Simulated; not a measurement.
Structure optimisation: platinum, dhcp

Level of theory: DFT, PBEsol, plane waves (420 eV) with PAW, scalar-relativistic. The PAW files were generated under PBE, with cores re-solved for the functional.

k-point mesh 13×13×4, Fermi-Dirac smearing 0.1 eV, no spin polarisation. Cell and atoms relax.

Starting structure:

```
Pt
1.0
     2.77405    0.00000    0.00000
    -1.38702    2.40239    0.00000
     0.00000    0.00000    9.06004
Pt
4
Direct
  0.00000 0.00000 0.00000
  0.00000 0.00000 0.50000
  0.33333 0.66667 0.25000
  0.66667 0.33333 0.75000
```

The pressure at the start is 0.0 GPa. By how much does the volume change?

From 15.09 to 15.10 Å³ per atom, 0.0 %. The final cell has a = 2.755 Å, c = 9.187 Å (c/a = 3.335).

How much energy does the relaxation gain?

2.2 meV per atom.

Cost: the PBEsol relaxation behind this (4 atoms in its input) took 22 s of wall time on 2 threads (processor not recorded). The program was a development build.
